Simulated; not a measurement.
TePd: frozen-core PAW against all-electron methods

```
CELL_PARAMETERS angstrom
0.00000 3.02540 3.02540
3.02540 0.00000 3.02540
3.02540 3.02540 0.00000
ATOMIC_POSITIONS crystal
Pd 0.00000 0.00000 0.00000
Te 0.25000 0.25000 0.25000
```

Atom numbers follow the list: Pd1, Te2.

The cell was built from the zincblende type and relaxed in the same program, and has space group F-43m; it needn't be a known or the stable phase.

Spin polarisation is left out, and whether a magnetic state lies lower isn't shown here.

No spin–orbit coupling, which matters for the heavy atoms here.

All numbers are computed: DFT, r2SCAN, PAW with the program's default frozen-core files, scalar-relativistic; DFT, r2SCAN, all-electron LAPW, scalar-relativistic.

For PAW: a Γ-centred 11×11×11 k mesh, Fermi–Dirac smearing of 0.08 eV, cutoff 500 eV, no spin polarisation; the PAW files were made with PBE, and the program remakes their frozen cores for this functional. LAPW targets a basis error of 0.25 meV/atom. The runs share mesh, smearing and spin set-up. Plane-wave (PAW) pressures include the program's estimate of the Pulay term.

Stress and pressure are positive in compression.

Levels count from the Fermi level.

| quantity | PAW | LAPW |
| --- | --- | --- |
| pressure (GPa) | -1.81 | -1.83 |
| highest filled level at Γ (eV) | -2.770 | -2.768 |
| lowest empty level at Γ (eV) | 2.213 | 2.212 |
| highest filled level at K (eV) | -0.480 | -0.480 |
| lowest empty level at K (eV) | 4.845 | 4.845 |
| highest filled level at W (eV) | -0.750 | -0.750 |
| lowest empty level at W (eV) | 6.374 | 6.374 |

PAW's pressure differs from the LAPW value by +0.02 GPa.

Run times: of two timed runs behind this (inputs of 2 atoms), the shorter needed 24 s of wall time and the longer 82 s, on one thread (processor not recorded). Launch command: `dft run input.yaml --threads 1 --pin off --max-ram 2048MiB --backend cpu --events-out ev --progress --plain --runs-dir out`. The program was a development build.
